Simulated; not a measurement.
## EuMnAsF, a strained cell with displaced atoms

```xyz
8
Lattice="4.2235 -0.0639 -0.0332 -0.0639 4.1626 0.0124 -0.0732 0.0273 8.9409" Properties=species:S:1:pos:R:3 pbc="T T T"
Eu    2.1133    0.0561    3.2491
Eu   -0.0742    2.1436    5.8712
As    0.0404    2.1111    1.3146
As    2.0632    0.0213    7.4014
Mn    4.1970   -0.0023    0.0718
Mn    2.1283    2.0086    8.8471
F     1.9567    2.2509    4.6549
F    -0.0348    0.0783    4.5056
```

Level: LDA, with U_eff = 3.05 eV on Eu f, U_eff = 2.97 eV on Mn d, V = 1.34 eV between Eu f and F p within 2.844 Å (all-electron-ortho-atomic projectors), collinear spin; 420 eV; 4×4×2 (shifted by 0.5, 0.5, 0.5 steps) mesh; fermi-dirac occupations (width 0.1 eV); the program, fixed geometry.

Magnetic state (reached from a saved solution, and it need not be the lowest): Eu1 up, Eu2 up, Mn5 up, Mn6 down.

**Band edges.** Within 0.7 eV of the edges, the states project mainly on Eu f (90 %) below the gap and on Mn d (60 %) and Eu d (19 %) above it.
**Stress.** The pressure is -2.9 GPa (compression positive), so with the atoms held at these fractions the cell would first shrink; the forces are large, so a full relaxation may end otherwise. The principal stresses -5.1, -2.7, -0.9 GPa differ, so its shape would change too.
**Contacts.** Eu–F at 2.37 Å: least valence density 0.34 e/Å³ and ELF 0.10 there. As–Mn at 2.38 Å: least valence density 0.48 e/Å³ and ELF 0.36 there. Mn–Mn at 2.82 Å: least valence density 0.22 e/Å³ and ELF 0.30 there. Both are smooth PAW fields, read partly inside the augmentation spheres.
**Forces.** The largest is on As3: 1.78 eV/Å, components (0.27, 0.24, 1.74). It makes 128° with the line to a nearest neighbour, Mn5 at 2.38 Å.
**Electronic structure.** The gap on the k mesh is 1.10 eV; the mesh may miss the band edges, so the true gap of this level can be smaller.
**Moments.** Eu1 +6.69, Eu2 +6.65, Mn5 +3.87, Mn6 -3.93 μB of spin moment in small spheres round the atoms, which read low; net size 14.00 μB a cell.

Origin: a strained cell with displaced atoms, so it need not be a known compound. Caveats: an odd or shifted mesh can miss the band edges, so this level's true gap may be smaller; atoms or cell far from equilibrium.

Cost: the run behind this (8 atoms in its input) took 84 s on one thread (processor not recorded). The program was a development build.
